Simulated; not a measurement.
Input and output of a single-point calculation on Mg₂Si built on the antifluorite prototype (PBE). The cell was relaxed with r2SCAN and then strained (uniaxial -4.0 % along z, other directions held), with the atoms relaxed again with r2SCAN; k points keep the names of the unstrained zone.

Input file:
```yaml
crystal:
  lattice:
    - [0.0, 3.1689631855, 3.042204658]
    - [3.1689631855, 0.0, 3.042204658]
    - [3.1689631855, 3.1689631855, 0.0]
  atoms:
    - { symbol: Si, position: [0.0, 0.0, 0.0] }
    - { symbol: Mg, position: [0.25, 0.25, 0.25] }
    - { symbol: Mg, position: [0.75, 0.75, 0.75] }
kpoints:
  mp_grid: { grid: [8, 8, 8] }
  band_path:
    path:
      - [0.0, 0.0, 0.0]
      - [0.5, 0.0, 0.5]
      - [0.625, 0.25, 0.625]
      - [0.375, 0.375, 0.75]
      - [0.5, 0.5, 0.5]
      - [0.5, 0.25, 0.75]
      - [0.5, 0.5, 0.0]
    npoints: 1
hamiltonian:
  xc: pbe
scf:
  occupations: { method: fermi_dirac, width: 0.02 }
  n_extra_bands: 4
output:
  forces: true
  stress: true
  eigenvalues: true
```

Command: `dft run input.yaml --threads 2 --pin off --max-ram 29491MiB --backend cpu --events-out ev --progress --plain --runs-dir out`.

**Question.** It took 1.3 s on 2 threads of AMD EPYC 7R13 Processor (Zen 3), on a shared host. What peak of host memory did it reach?

**Answer.** About 0.47 GiB.

What the program printed (shortened):
```
Functional definition: PBE
Crystal: 3 atoms, lattice volume = 61.102 Å³
Basis set: ecut = 420 eV, 1211 PW (Γ)
Bands: 16, of which v1, the nominal top of the filled ones, is band 12 counted from 1 (11 counted from 0)
Symmetry: 16 space group operations
Space group: I4/mmm (ITA 139)
k-points: 59 of 512
preconditioner: auto → none  [σ=0.020 eV  ℏωp=13.4 eV]
SCF 1 converged in 6 iterations: F = -4483.837022 eV  dr2 = 7.67e-9
Free energy (F): -4483.837022 eV
Internal energy: -4483.836953 eV  (E = F + TS)
E sigma→0 (E₀):  -4483.836987 eV
Entropy (-TS):   -0.000069 eV (-0.023 meV/atom)
Fermi energy:    6.367455 eV
--- Stress (GPa, compression-positive) ---
        1.903160       0.000000       0.000000
        0.000000       1.903160       0.000000
        0.000000       0.000000       5.861810
  P = ⅓ Tr σ = 3.2227 GPa (32.227 kbar)
--- Band table (eV; the first three rows and the last of 59) ---
  k-point 0: bands = […, -36.2613, -36.2613, -3.0263, 6.2335, 6.2335, 6.4050, 8.4332, 8.8044, 9.0046, 9.0046]
  k-point 1: bands = […, -36.2619, -36.2619, -2.8789, 5.1326, 6.0605, 6.2084, 8.4964, 9.1618, 9.2684, 9.7876]
  k-point 2: bands = […, -36.2636, -36.2634, -2.4580, 3.4490, 5.7488, 5.9537, 8.0942, 9.2908, 9.4684, 11.3121]
  k-point 58: bands = […, -36.2588, -36.2588, -0.8419, 1.9659, 4.1400, 4.1400, 6.3286, 6.5027, 14.3848, 14.3848]
```

The rows of the band table are 0: (0, 0, 0) = Γ, 1: (0, 0, 1/8), 2: (0, 0, 1/4), 58: (-1/2, -1/2, 0).

bands.tsv, columns around the gap (it counts bands from 0):
```tsv
# k_distance	band_7	band_8	band_9	band_10	band_11	band_12	band_13	band_14	band_15
# fermi_ev = 6.367455
# [0, 0, 0] at k_distance = 0.000000
# [0.5, 0, 0.5] at k_distance = 0.991363
# [0.625, 0.25, 0.625] at k_distance = 1.349239
# [0.375, 0.375, 0.75] at k_distance = 1.960611
# [0.5, 0.5, 0.5] at k_distance = 2.584672
# [0.5, 0.25, 0.75] at k_distance = 3.300424
# [0.5, 0.5, 0] at k_distance = 4.815320
# levels_relative_to = fermi_ev
0.000	-42.629	-9.394	-0.134	-0.134	0.038	2.066	2.437	2.637	2.637
0.991	-42.625	-7.323	-4.728	-2.041	-1.947	0.136	0.554	7.674	8.121
1.349	-42.625	-7.325	-4.284	-3.590	-1.665	0.742	3.146	5.760	5.849
1.961	-42.629	-7.272	-3.978	-3.670	-1.902	0.444	2.711	5.814	6.191
2.585	-42.636	-7.878	-4.975	-0.930	-0.654	1.305	2.372	2.720	5.063
3.300	-42.625	-7.218	-3.889	-3.569	-2.840	2.491	3.299	3.697	3.782
4.815	-42.626	-7.209	-4.402	-2.227	-2.227	-0.039	0.135	8.017	8.017
```
In order the rows are Γ, X, U, K, L, W, (1/2, 1/2, 0).

PBE gives no gap: the lowest nominally empty band dips 0.08 eV below the top of the last filled one (its bottom at k = (1/2, 1/2, 0), the top at Γ), so the cell is a metal or semimetal at this level. The gap is the least over the mesh and the extra points. With the atoms held, the mean pressure is +3.22 GPa (compression positive).

Spin-unpolarised throughout; all numbers are computed.

Where bands overlap, v1 and c1 are numbered by the electron count and aren't everywhere filled or empty.
